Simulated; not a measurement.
³⁹K NMR of the central transition in KAlH4 at a changed volume

Cell: a Materials Project structure (computed, not necessarily an observed phase), relaxed with PBE at fixed cell and then changed (volume scaled by 1.06, ions relaxed).

Space group Pnma (No. 62); a = 8.9400, b = 5.8323, c = 7.4139 Å.

```csv
site,Wyckoff,site symmetry,x,y,z
K,4c,.m.,0.8218,0.7500,0.8380
Al,4c,.m.,0.5659,0.2500,0.8209
H9,8d,1,0.9212,0.9769,0.1910
H17,4c,.m.,0.7058,0.2500,0.9626
H21,4c,.m.,0.0957,0.7500,0.4224
```

One atom of each set is listed.

The numbers come from a DFT calculation (PBE, plane waves and PAW, scalar-relativistic, 420 eV cutoff, Γ-centred 3×5×4 k-points, Fermi–Dirac smearing 0.02 eV).

³⁹K has I = 3/2 and Q = 60.30 mb (Pyykkö 2018); at 14.1 T its Larmor frequency is ν₀ = 28.0 MHz. Only the quadrupole interaction is simulated: positions count from each site's isotropic chemical shift, and J coupling is left out, as are shift anisotropy and dipolar coupling, which fast spinning averages.

Simulated pattern of one K site (fast magic-angle spinning, Gaussian broadening 0.08 kHz):

(offset (kHz), height): (-1.557, 0), (-1.514, 1), (-1.472, 4), (-1.430, 8), (-1.388, 10), (-1.346, 14), (-1.304, 19), (-1.262, 21), (-1.219, 22), (-1.177, 23), (-1.135, 24), (-1.093, 25), (-1.051, 26), (-1.009, 28), (-0.967, 30), (-0.924, 32), (-0.882, 36), (-0.840, 51), (-0.798, 81), (-0.756, 100), (-0.714, 94), (-0.671, 89), (-0.629, 92), (-0.587, 86), (-0.545, 71), (-0.503, 61), (-0.461, 54), (-0.419, 50), (-0.376, 46), (-0.334, 43), (-0.292, 41), (-0.250, 39), (-0.208, 37), (-0.166, 35), (-0.124, 34), (-0.081, 32), (-0.039, 25), (0.003, 12), (0.045, 2), (0.087, 0)

Task: Which |C_Q| and η does the pattern imply?

Result: The pattern spans 1.46 kHz before broadening and its centre of gravity is at -0.645 kHz, which fixes P_Q; the places of the horns and steps fix η. That gives P_Q = 0.851 MHz, |C_Q| = 0.773 MHz and η = 0.79. The sign of C_Q can't be read from the pattern.

Timing: the run behind this (24 atoms in its input) took 1.9 min of wall time on one thread of Arm Neoverse V1, with a peak memory of 0.68 GiB. Command: `dft run input.yaml --threads 1 --pin off --max-ram 3072MiB --backend cpu --events-out ev --progress --plain --runs-dir out`. The host was shared, so the time is rough. The program was a development build.
